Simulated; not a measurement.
**What strain does to LaN (rocksalt)**

LaN in the rocksalt structure, relaxed with r2SCAN in a PAW code. It is cubic, Fm-3m (No. 225); conventional cell a = 5.306 Å, 18.67 Å³ an atom. Around La lie 6 N at 2.65 Å; around N lie 6 La at 2.65 Å.

The axes x, y and z are those of this cell:
```
CELL_PARAMETERS angstrom
0.00000 2.65276 2.65276
2.65276 0.00000 2.65276
2.65276 2.65276 0.00000
ATOMIC_POSITIONS crystal
La 0.00000 0.00000 0.00000
N 0.50000 0.50000 0.50000
```

Unstrained: With HSE06 the gap is 0.787 eV and direct, at X. Meshes: HSE06 6×6×6. Strains are changes of length per length. After each strain the atoms were relaxed again with r2SCAN within the symmetry that the strain leaves, so tilts or polar shifts that break it weren't tested; points keep the names that they have in the unstrained zone. Calculated for a static, non-magnetic cell.

Changes of the least gap in eV (an overlap counts as a negative gap):
```json
{"strain": "isotropic -4.0 % on every length", "volume change (%)": "-11.5", "space group": "Fm-3m", "HSE06": "-0.795"}
{"strain": "epitaxial +4.0 % in the plane normal to [111], free normal strain -2.88 %", "volume change (%)": "+5.0", "space group": "R-3m", "HSE06": "+0.067"}
{"strain": "uniaxial +5.0 % along x", "volume change (%)": "+5.0", "space group": "I4/mmm", "HSE06": "+0.008"}
{"strain": "epitaxial +0.5 % in the xy plane, free normal strain -0.40 %", "volume change (%)": "+0.6", "space group": "I4/mmm", "HSE06": "-0.034"}
{"strain": "uniaxial +2.0 % along [111]", "volume change (%)": "+2.0", "space group": "R-3m", "HSE06": "+0.074"}
```

Isotropic -4.0 % on every length. HSE06: gap 0.79 before, none (overlap 0.01) after (eV); it has closed.

Epitaxial +4.0 % in the plane normal to [111], free normal strain -2.88 %. HSE06: the gap goes from 0.787 to 0.854 eV (+0.067 eV).

Uniaxial +5.0 % along x, other directions held. HSE06: the gap goes from 0.787 to 0.795 eV (+0.008 eV).

Epitaxial +0.5 % in the xy plane, free normal strain -0.40 %. HSE06: the gap goes from 0.787 to 0.753 eV (-0.034 eV).

Uniaxial +2.0 % along [111], other directions held. HSE06: the gap goes from 0.787 to 0.861 eV (+0.074 eV).

The runs are scalar-relativistic, without spin-orbit coupling.

The meshes of the hybrids are coarse, so their gaps aren't converged to the digits shown.

Time and hardware: 6 timed runs behind this (HSE06 single point; inputs of 2 atoms) took 54 to 88 s of wall time each (median 66 s), on 2 threads (processor not recorded). The program was a development build.
